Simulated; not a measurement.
Computed with DFT PBE, scalar-relativistic, plane waves, PAW. All cells share a 420 eV cutoff and Γ-centred k meshes spaced at most about 0.3 Å⁻¹ (about 0.25 or finer for metals, 2π included). Spin is collinear in cells that carry moments; the others ran without spin or lost their moments.

All energies are static (0 K, no zero-point motion).

Problem. Order these relaxed structures of VMo₃Se₈ by energy, lowest first, with the energy over the lowest of them.
A.
(no moments)
```xyz
12
Lattice="6.6196 0.0000 0.0000 -3.3098 5.7328 0.0000 0.0000 0.0000 7.4401" Properties=species:S:1:pos:R:3 pbc="T T T"
V     0.0000    0.0000    0.0000
Mo    3.3098    0.0000    0.0000
Mo    1.6549    2.8664    0.0000
Mo   -1.6549    2.8664    0.0000
Se    3.3098    1.9109    1.6960
Se    1.6931    4.7993    1.6649
Se    0.0000    1.8669    1.6649
Se   -1.6931    4.7993    1.6649
Se    5.0029    0.9334    5.7752
Se    3.3098    3.8659    5.7752
Se    1.6167    0.9334    5.7752
Se    0.0000    3.8218    5.7441
```

B.
(parallel moments up to 0.9 μB)
```xyz
12
Lattice="3.3248 0.0000 0.0000 -1.6624 2.8794 0.0000 0.0000 0.0000 30.7826" Properties=species:S:1:pos:R:3 pbc="T T T"
V     0.0000    0.0000    0.0000
Mo    0.0000    0.0000   23.2052
Mo    0.0000    0.0000    7.5774
Mo    0.0000    0.0000   15.3913
Se    0.0000    1.9196   24.8723
Se    0.0000    1.9196    9.2447
Se    1.6624    0.9598   29.1804
Se    1.6624    0.9598   13.7241
Se    1.6624    0.9598    1.6023
Se    1.6624    0.9598   17.0585
Se    0.0000    1.9196   21.5380
Se    0.0000    1.9196    5.9103
```

Solution. B (0 meV/atom), A (172 meV/atom). Forms: B P-6m2; A P-3m1. Counting Se atoms around Mo and V (those within 1.25 times the shortest such distance or 1.15 times the sum of covalent radii, 1.27 where that leaves under three): B has V 6, Mo 6; A has V 6, Mo 6. Both come from invented guesses.

No dispersion correction is applied, so the spacing and binding between layers, chains or molecules are poorly described (P-6m2, P-3m1), and this can change margins and order among such cells. In P-3m1 an odd number of electrons in the primitive cell allows no gap without spin; a larger cell or a magnetic state could open one. No Hubbard U is applied to the 3d shell of V. The magnetic state reached may not be the lowest. Cells relaxed within their symmetry can be saddle points. Some types were kept out of the candidates beforehand, so the set may lack a known form.
